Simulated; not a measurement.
## Single run: CePt

Input:

```yaml
crystal:
  lattice:
    - [3.895727, 0.0, 0.0]
    - [-1.947863, 3.3738, 0.0]
    - [-1.947863, 1.1246, 6.546945]
  atoms:
    - { symbol: Pt, position: [0.37, 0.63, 0.11] }
    - { symbol: Pt, position: [0.63, 0.37, 0.89] }
    - { symbol: Ce, position: [0.098, 0.902, 0.294] }
    - { symbol: Ce, position: [0.902, 0.098, 0.706] }
  symmetry: { tolerance: 0.0003 }
kpoints:
  mp_grid: { grid: [5, 5, 5], shift: [0, 0, 0] }
magnetization:
  spin_polarized: true
  spin_orbit: true
scf:
  occupations: { method: fermi_dirac, width: 0.0148 }
  max_iter: 80
hamiltonian:
  pseudopotentials: { kind: nc }
  xc: pbe
basis:
  ecutwfc: 420
output:
  forces: true
  stress: true
  eigenvalues: true
```

Run with:

```bash
dft run input.yaml --threads 1 --pin off --max-ram 2560MiB --backend cpu --events-out ev --progress --plain --runs-dir out
```

Origin of the cell: a known structure type with other elements, at an estimated volume, so it need not be a known compound.

Output:

```
Error: 2 input errors — fix all and re-run
  1. inconsistent input (magnetization.spin_orbit, magnetization.noncollinear): true requires noncollinear: true — spin–orbit coupling acts on 2-spinor wavefunctions; set both flags
  2. inconsistent input (magnetization.spin_orbit, hamiltonian.pseudopotentials.kind): true requires a fully-relativistic hamiltonian.pseudopotentials.kind (nc_fr or paw_fr), or kind: all_electron without datasets and paw, which then solves Dirac's equation on LAPW. paw_fr resolves this project's PAW files (source: dft) by j as it reads them
```

**Question.** What went wrong?

**Answer.** It holds spin-orbit coupling on scalar files: `magnetization` typed as { spin_polarized: true, spin_orbit: true }; `hamiltonian.pseudopotentials` typed as { kind: nc }. The input was rejected before any iteration.

Time and hardware: the run behind this (4 atoms in its input) lasted 0.01 s of wall time on one thread (processor not recorded). The program was a development build.
